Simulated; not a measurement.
## A series in volume scale on As

All results are calculated. Plane-wave DFT, scalar-relativistic PAW made under PBE with cores redone for the functional, no dispersion; the given relaxed cell is scaled uniformly, energy at zero smearing counts from the unscaled cell, pressure at the given Fermi-Dirac smearing is positive in compression.

The cell before it is scaled or strained (space group Cmce, No. 64):
```
CELL_PARAMETERS angstrom
1.84440 -7.52420 0.00000
1.84440 7.52420 0.00000
0.00000 0.00000 4.99650
ATOMIC_POSITIONS crystal
As 0.07925 0.92075 0.92077
As 0.57925 0.42075 0.57923
As 0.92075 0.07925 0.07923
As 0.42075 0.57925 0.42077
```

Settings of every row: spin polarised no; functional RPBE; wave cutoff 420 eV; smearing width 0.1 eV; k mesh 10x10x7.

Atom starting moment: 0 on all atoms.

Limits: a layered crystal: even scaling strains the bonds within the layers, so this curve is stiffer than the crystal under pressure; bonds stretch with the cell, so the curve is stiffer than the relaxed crystal; no dispersion: the cell expands far past the measured one; the cell comes from a prototype or a list of computed structures and needn't be the stable phase.

```csv
row,volume scale,V (Å³/atom),pressure (GPa),energy change per atom (meV)
1,0.88,30.509,6.42,74.74
2,0.92,31.896,?,?
3,0.96,33.283,1.71,7.2
4,1.04,36.057,-1.37,6.1
5,1.08,37.443,-2.49,23
6,1.12,38.83,-3.4,48.65
```

Question: what pressure and energy change per atom should row 2 give?

Worked fit of pressure. Take u = (V_r/V)^(2/3) − 1 with V_r = 36.057 Å³ an atom, which is twice the finite (Eulerian) strain; such expansions in the strain, on which the Birch-Murnaghan equation of state is built, carry the rest volume and the bulk modulus. The shown rows have u = 0.11783, 0.05482, 0, -0.02483, -0.04819. Least squares give pressure = −1.385 + 48.677 × u + 148.63 × u² GPa; a straight line predicts inner rows, each left out in turn, worse (root mean square 0.5 against 0.033 GPa). The rows lie off it by 0.01, -0.02, 0.01, 0.01, -0.01. The pressure vanishes at u = 0.0263, or V = 34.68 Å³ an atom, and there the bulk modulus at fixed shape and fractions is B = −V dP/dV = (2/3)(1 + u) dP/du = 38.7 GPa. Letting shape and atoms relax would as a rule lower it, by much in layered, chain or molecular crystals. The withheld row has u = 0.08518, so the fit gives −1.385 + 48.677 × (0.08518) + 148.63 × (0.08518)² = 3.84 GPa.

The calculation gave 3.82 GPa. The fit lies 0.02 GPa (0.2 % of the column's range) above it; its largest miss of a shown row is 0.02 GPa.

Worked fit of energy change per atom. Take u = (V_r/V)^(2/3) − 1 with V_r = 36.057 Å³ an atom, which is twice the finite (Eulerian) strain; such expansions in the strain, on which the Birch-Murnaghan equation of state is built, carry the rest volume and the bulk modulus. The shown rows have u = 0.11783, 0.05482, 0, -0.02483, -0.04819. Least squares give energy change per atom = 5.989 − 460.745 × u + 8858.69 × u² meV; a straight line predicts inner rows, each left out in turn, worse (root mean square 29 against 0.26 meV). The rows lie off it by 0.05, -0.15, 0.11, 0.11, -0.11 (root mean square 0.11 meV). Its lowest point lies at u = 0.0260, or V = 34.69 Å³ an atom, and the curvature there gives the bulk modulus at fixed shape and fractions, B = (4/9)(1 + u)² E″(u)/V = 38.3 GPa. Letting shape and atoms relax would as a rule lower it, by much in layered, chain or molecular crystals. The withheld row has u = 0.08518, so the fit gives 5.989 − 460.745 × (0.08518) + 8858.69 × (0.08518)² = 31.02 meV.

The calculation gave 30.81 meV. The fit lies 0.21 meV (0.31 % of the column's range) above it; its largest miss of a shown row is 0.15 meV.

Timing: 7 timed runs behind this (RPBE equation of state; inputs of 4 atoms) took 11 to 20 s of wall time each (median 12 s), on 2 threads of Arm Neoverse V2. The hosts were shared, and the program was a development build.
